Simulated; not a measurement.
HfO2 built on the anatase prototype: an output whose functional has been blanked. Cell and atoms come from a relaxation with r2SCAN.

```
CELL_PARAMETERS angstrom
-1.99644 1.99644 5.27263
1.99644 -1.99644 5.27263
1.99644 1.99644 -5.27263
ATOMIC_POSITIONS crystal
Hf 0.75000 0.25000 0.50000
Hf 0.00000 0.00000 0.00000
O 0.54789 0.04789 0.50000
O 0.79789 0.79789 0.00000
O 0.20211 0.20211 0.00000
O 0.95211 0.45211 0.50000
```

```
scf.n_extra_bands = 5 over 38 filled bands (N_el = 76.0): the run solves 43 bands
Crystal: 6 atoms, lattice volume = 84.062 Å³
Basis set: ecut = 420 eV, 1621 PW (Γ), FFT grids on a1+a3, a2+a3, a3
Symmetry: 16 space group operations
Space group: I41/amd (ITA 141)
k-points: 30 of 216
[warm-up without exact exchange]
SCF 1 stopped early in 2 iterations: F = -33723.369236 eV  dr2 = 3.88e-4
[exact exchange on]
preconditioner: auto → none  [insulator: Δε(μ)=6.271 eV  ℏωp=34.4 eV]
SCF 2 stopped early in 8 iterations: F = -33723.661199 eV  dr2 = 1.21e-6
hybrid outer 1: dexx = +4.254e-2 eV, tail = 2.04e-3 eV
SCF 3 converged in 5 iterations: F = -33723.660002 eV  dr2 = 5.55e-10
hybrid outer 2: dexx = +4.405e-6 eV, tail = 2.98e-7 eV, Δε = 9.56e-3 eV, ΔF = 1.51e-3 eV/Å
SCF 4 converged in 2 iterations: F = -33723.660002 eV  dr2 = 1.39e-9
hybrid outer 3: dexx = +5.551e-9 eV, tail = 3.85e-9 eV, Δε = 1.28e-4 eV, ΔF = 5.87e-5 eV/Å
hybrid SCF converged: 3 outer / 15 inner (+2 warm-up)
Free energy (F): -33723.660002 eV
Fermi energy:    8.878488 eV
--- Per-component energies (eV) ---
  E_band       = -465.953852
  E_kinetic    = 1539.980259
  E_local      = -14477.756269
  E_nonlocal   = -2327.919921
  E_hartree    = 6579.305123
  E_xc         = -708.641383
  E_vxc        = -717.491880
  E_exx        = -308.951207
  E_paw        = -14337.558221
  E_vpaw       = 2976.516481
  E_ewald      = -9684.325626
  E_core_change = 2.197404
--- Forces (eV/Å), atoms counted from 1 ---
  atom   1  Hf      0.00000      0.00000      0.00000
  atom   2  Hf      0.00000      0.00000      0.00000
  atom   3  O       0.00000      0.00000      0.06918
  atom   4  O       0.00000      0.00000      0.06918
  atom   5  O       0.00000      0.00000    -0.06918
  atom   6  O       0.00000      0.00000    -0.06918
--- Stress (GPa, compression-positive) ---
        0.308029       0.000000       0.000000
        0.000000       0.308029       0.000000
        0.000000       0.000000       0.004081
  P = ⅓ Tr σ = 0.2067 GPa (2.067 kbar)
--- Band table (eV; the first three rows and the last of 30) ---
  k-point 0: bands = […, 7.2728, 8.1317, 8.4332, 8.4332, 8.5547, 8.5547, 15.0044, 15.9130, 16.4442, 17.8415, …]
  k-point 1: bands = […, 7.5333, 7.7274, 7.7716, 7.8538, 8.3526, 8.7453, 15.9814, 16.4159, 17.0010, 17.0197, …]
  k-point 2: bands = […, 6.2809, 6.5447, 7.3584, 8.3425, 8.3444, 8.8005, 16.3250, 16.5880, 16.8824, 16.9482, …]
  k-point 29: bands = […, 7.6065, 7.6065, 8.0850, 8.0850, 8.8785, 8.8785, 15.6552, 15.6552, 17.5015, 17.5015, …]
```

bands.tsv, columns around the gap (it counts bands from 0):
```tsv
# k_distance	band_33	band_34	band_35	band_36	band_37	band_38	band_39	band_40	band_41
# fermi_ev = 8.878488
# [0, 0, 0] at k_distance = 0.000000
# [0, 0, 0.5] at k_distance = 1.112699
# [0.25, 0.25, 0.25] at k_distance = 1.410615
# [0, 0.5, 0] at k_distance = 2.197412
# [0.5, 0.5, -0.5] at k_distance = 3.038722
# [0.2858426404, 0.7141573596, -0.2858426404] at k_distance = 3.712716
# [-0.2858426404, 0.2858426404, 0.2858426404] at k_distance = 4.349829
# [-0.0716852807, 0.0716852807, 0.5] at k_distance = 5.023822
# [0.5, 0.5, -0.0716852807] at k_distance = 5.660935
# [0.15, 0.15, -0.15] at k_distance = 6.701364
# levels_relative_to = fermi_ev
0.000	-0.747	-0.445	-0.445	-0.324	-0.324	6.126	7.035	7.566	8.963
1.113	-2.280	-1.507	-1.507	-0.090	-0.090	7.761	7.761	7.941	7.941
1.411	-2.477	-1.169	-1.169	-0.251	-0.251	7.673	7.673	7.998	7.998
2.197	-1.558	-1.555	-0.703	-0.601	-0.400	7.642	7.769	8.370	8.517
3.039	-1.272	-0.793	-0.793	0.000	0.000	6.777	6.777	8.623	8.623
3.713	-1.546	-1.068	-0.741	-0.660	-0.378	7.561	7.643	8.562	8.677
4.350	-1.546	-1.068	-0.741	-0.660	-0.378	7.561	7.643	8.562	8.677
5.024	-2.395	-1.367	-1.367	-0.109	-0.109	7.654	7.654	8.030	8.030
5.661	-2.395	-1.367	-1.367	-0.109	-0.109	7.654	7.654	8.030	8.030
6.701	-0.865	-0.573	-0.573	-0.200	-0.200	6.192	7.325	7.471	8.833
```
In order the rows are Γ, X, P, N, M, S, S₀, R, G, Γ–M (0.30).

Q: Which level of theory was used?
A. Hartree-Fock
B. DDH-PBE0
C. HSE06
D. r2SCAN0

A: C. HSE06. The exchange loop and the term E_exx show exact exchange. The HSE06 gap is indirect, 6.13 eV (M to Γ), below the direct gap of 6.39 eV at Γ–M (0.33 of the way from Γ). Among hybrids the size of the gap and of E_exx follows the share and range of exact exchange. The stress of a hybrid is loosely converged here. Within one family of functionals the choice rests on the size of the gap and stress, not on a line of the log.

It took 110 s on 1 × NVIDIA H100 80GB HBM3 with 2 threads of AMD EPYC 7R13 Processor (Zen 3), with other jobs on the host, load about 2.6 per core; peak host memory 4.5 GiB.

No spin polarisation and no zero-point or thermal motion; the cell was built from a prototype and may be hypothetical.

No spin-orbit coupling is included; it can move band edges with weight on the heavy atoms by tenths of an eV.
